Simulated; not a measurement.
Space group Fd-3m:1 (No. 227). a = 8.486 Å, b = 8.486 Å, c = 8.486 Å, α = 90.00°, β = 90.00°, γ = 90.00°
```tsv
atom	site	symmetry	x	y	z
Cu	16c	.-3m	0.6250	0.8750	0.3750
O	8a	-43m	0.5000	0.0000	0.5000
```

Equation of state of this Cu$_{2}$O structure (not necessarily the ground state), with shape and atoms relaxed at each volume where symmetry leaves them free. Method: DFT PBE, scalar-relativistic, plane waves, PAW.

Settings: cutoff 420 eV, Γ-centred mesh 6×6×6 on the computed 6-atom cell, Gaussian smearing of 0.02 eV; no spin polarisation.

```tsv
V (Å³/atom)	E − E(largest V) (meV/atom)	P (GPa)	gap on mesh (eV)
22.404	40.53	8.84	1.26
23.167	5.26	6.03	1.20
23.931	-17.68	3.67	1.15
24.695	-30.36	1.68	1.09
25.459	-34.20	0.00	1.05
26.222	-30.73	-1.42	1.00
26.986	-21.02	-2.62	0.95
28.005	0.00	-3.93	0.90
```

Problem. Fit a third-order Birch–Murnaghan equation, E = E0 + (9V0B0/16)·[(x − 1)³B0' + (x − 1)²(6 − 4x)] with x = (V0/V)^(2/3), to E(V).

Solution. V0 = 25.46 Å³/atom, B0 = 51 GPa, B0' = 4.6.

The cell was found from a structure generator's guess, not taken from experiment.

One of the runs behind this, the PBE cell relaxation (6 atoms in its input), took 64 s of wall time on one thread of Arm Neoverse V1, with a peak memory of 0.47 GiB. The host was shared with other jobs. The program was a development build.
